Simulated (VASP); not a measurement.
Crystal: CrN.

```
Cr N
1.0
     2.60648    0.00000    0.00000
     0.00000    2.60648    0.00000
     0.00000    0.00000    2.60648
Cr N
1 1
Direct
  0.00000 0.00000 0.00000
  0.50000 0.50000 0.50000
```

The cell comes from a database or a generator and needn't be the stable form of this composition.

Base run:

* Program: VASP 6.6.1
* Functional: PBEsol
* Potentials or basis: VASP PAW PBE potentials, release 64 (Cr_pv, N)
* Cutoff: 520 eV
* k mesh: 7 × 7 × 7
* Occupations: gaussian, width 0.05 eV
* Spin: collinear spin, ferromagnetic start
* Starting moments: [3.0, 0.0] μB
* Hubbard terms: Cr d U = 2 eV

Its results: pressure -31.2 GPa; site moments Cr +1.63; N -0.32 μB.

Q: The run is repeated on the same cell with these changes: fixed moment from none to 1 μB. What comes out?

A: Pressure -34.1 GPa; site moments Cr +1.31; N -0.29 μB.

Caveats: the pressure on the cell as given is tens of GPa; the PAW data sets were made with another functional, which shifts forces and pressure a little; a cell with one magnetic atom can't hold antiferromagnetic order, which such compounds often take; the moment is held away from its start (some runs); the total moment is fixed, so each spin has its own Fermi level (some runs).

Run times: of two timed runs behind this (PBEsol+U single point; inputs of 2 atoms), the shorter needed 7.6 s of wall time and the longer 7.7 s, on one MPI rank of Intel Xeon 6975P-C (Granite Rapids). Launch command: `mpirun -np 1 vasp_std > vasp.out`. The hosts were shared with other jobs, which can slow a run.
